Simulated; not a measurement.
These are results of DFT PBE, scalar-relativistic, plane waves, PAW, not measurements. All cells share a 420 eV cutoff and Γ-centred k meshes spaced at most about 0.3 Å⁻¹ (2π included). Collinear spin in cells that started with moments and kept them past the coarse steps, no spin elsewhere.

These are static total energies at zero pressure.

Two forms of TiBr₂ were relaxed alike.

A. (site moments Ti 1.7 μB)

```yaml
crystal:
  lattice:
    - [0.00000, 3.33517, 3.33517]
    - [3.33517, 0.00000, 3.33517]
    - [3.33517, 3.33517, 0.00000]
  atoms:
    - { symbol: Ti, position: [0.50000, 0.50000, 0.50000] }
    - { symbol: Br, position: [0.25000, 0.25000, 0.25000] }
    - { symbol: Br, position: [0.75000, 0.75000, 0.75000] }
```

B. (no spin)

```yaml
crystal:
  lattice:
    - [3.46879, 0.00000, 0.00000]
    - [-1.73440, 3.00406, 0.00000]
    - [0.00000, 0.00000, 7.91789]
  atoms:
    - { symbol: Ti, position: [0.66667, 0.33333, 0.00000] }
    - { symbol: Br, position: [0.00000, 0.00000, 0.78649] }
    - { symbol: Br, position: [0.00000, 0.00000, 0.21351] }
```

Question: Which would you expect to be lower, and how large is the difference?

Answer: B is lower, by 0.33 eV/atom. A has the fluorite type, space group Fm-3m (No. 225), 24.7 Å³/atom and a gap of 0.89 eV on its mesh; B has space group P-6m2 (No. 187), 27.5 Å³/atom and a gap of 0.73 eV. Counting Br atoms around Ti (those within 1.25 times the shortest such distance or 1.15 times the sum of covalent radii, 1.27 where that leaves under three), A has Ti 8 and B has Ti 6. Their magnetic states differ too. In A, Ti has 8 Br at 2.89 Å; Br is surrounded by 4 Ti at 2.89 Å and 6 Br at 3.34 Å. In B, Ti is surrounded by 6 Br at 2.62 Å; around Br lie 3 Ti at 2.62 Å. Both come from invented guesses. The part of the Crystallography Open Database at hand lists TiBr2 in space group No. 164, which no cell shown has.

Weakly bound directions are ill-defined at this level, which has no dispersion term (P-6m2), and this can change margins and order among such cells. Kohn–Sham gaps at this level usually fall short of measured ones. The magnetic state reached may not be the lowest. Cells relaxed within their symmetry can be saddle points. Some types were kept out of the candidates beforehand, so the set may lack a known form.

Run times: of two of the runs behind this (PBE cell relaxation; inputs of 3 atoms), the shorter needed 10 s of wall time and the longer 32 s, on one thread of Arm Neoverse V2. Launch command: `dft run input.yaml --threads 1 --pin off --max-ram 2560MiB --backend cpu --events-out ev --progress --plain --runs-dir out`. The hosts were shared, and the program was a development build.
